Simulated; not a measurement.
The elements of this relaxed trial crystal are hidden behind letters.

```
lattice vectors (Å)
   5.6728    0.0000    0.0000
   0.0000    7.4946    0.0000
   0.0000    0.0000    6.3420
fractional positions
X 0.2544 0.3710 0.5742
X 0.7456 0.3710 0.9258
X 0.7456 0.6290 0.4258
X 0.2544 0.6290 0.0742
X 0.7544 0.1290 0.4258
X 0.2456 0.1290 0.0742
X 0.7544 0.8710 0.9258
X 0.2456 0.8710 0.5742
Z 0.0000 0.3636 0.2500
Z 0.0000 0.6364 0.7500
Z 0.5000 0.1364 0.7500
Z 0.5000 0.8636 0.2500
```

These are results of DFT PBE, scalar-relativistic, plane waves, PAW, not measurements. Settings of the last relaxation (12-atom cell): 420 eV, 6×4×6 k points, Gaussian smearing of 0.10 eV, no spin polarisation.

- Space group: Pbcn (No. 60)
- Conventional cell: a = 5.673 Å, b = 7.495 Å, c = 6.342 Å
- Volume per atom: 22.47 Å³
- Density: 4.85 g/cm³
- Energy over the elements: −1.56 eV/atom
- Gap on the 6×4×6 mesh of the 12-atom cell: 0 eV (a metal)

Energies are uncorrected and count from the elements' standard states at the same level.

Task: X is a d-block element of period 5 and Z is a p-block element of period 2. Which elements are they?

Result: X = Y, Z = F, so the formula is Y2F. Density times volume gives a mean mass of 4.85 × 22.47/1.6605 = 65.6 u per atom, and this set has 65.6 u. Around Y lie 2 F at 2.51 Å, 1 F at 2.70 Å and 12 Y at 3.50–3.75 Å; around F lie 4 Y at 2.51 Å and 2 Y at 2.70 Å. Other sets within the hints have nearly the same mass, so mass alone doesn't settle it; this one was computed.

Symmetry constrained the relaxation, so the result can be a saddle point. Another cell of the same search, in Pn-3m, lies 137 meV/atom lower, so this cell isn't the stable form at this level.

Wall time of the runs, where recorded: PBE cell relaxation (3 runs, 6 to 12 atoms), 6.3 s to 3.4 min each; PBE single point (2 runs, 12 atoms), 55 to 56 s each. They ran on one thread of Intel Xeon 6975P-C (Granite Rapids). Launch command: `dft run input.yaml --threads 1 --pin off --max-ram 2560MiB --backend cpu --events-out ev --progress --plain --runs-dir out`. Each time covers all that its run computed. The hosts were shared, so the times are rough. The program was a development build.
